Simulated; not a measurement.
Crystal: TePd.

```xyz
2
Lattice="0.0000 3.3106 3.3106 3.3106 0.0000 3.3106 3.3106 3.3106 0.0000" Properties=species:S:1:pos:R:3 pbc="T T T"
Pd    0.0000    0.0000    0.0000
Te    1.6553    1.6553    1.6553
```

Measurements of this composition are mostly on another form, of space group No. 194.

Base run:

```yaml
Program: an electronic-structure code
Functional: LDA
Potentials_or_basis: built-in PAW
Cutoff: "420 eV (not typed: the program's choice for these potentials)"
k_mesh: 7 × 7 × 7
Occupations: fermi-dirac, width 0.05 eV
Spin: no spin polarisation
Hubbard_terms: Pd d U = 8 eV
```

Its results: band gap on the k mesh none (metal or under the smearing width); pressure -11.7 GPa.

Problem. The run is repeated on the same cell with these changes: hubbard terms from Pd d U = 8 eV to none; hubbard projectors from ortho-atomic (the default) to none. What comes out?

Solution. Band gap on the k mesh none (metal or under the smearing width); pressure -12.6 GPa.

Caveats: spin-orbit coupling is left out, which moves the levels of the heavy elements; the PAW data sets come from PBE, with cores solved anew for the run's functional, which leaves a small shift of forces and pressure; U without spin polarisation on a metal has little footing (some runs); the U is typed as a test and isn't derived for this compound (some runs).

Wall time of the runs with 2 atoms in the input: LDA+U band structure, 7.9 s; LDA band structure, 11 s. They ran on 2 threads of Arm Neoverse V1. Launch command: `dft run input.yaml --threads 2 --pin off --max-ram 5632MiB --backend cpu --events-out ev --progress --plain --runs-dir out`. This isn't a like-for-like benchmark. The hosts were shared, and the program was a development build.
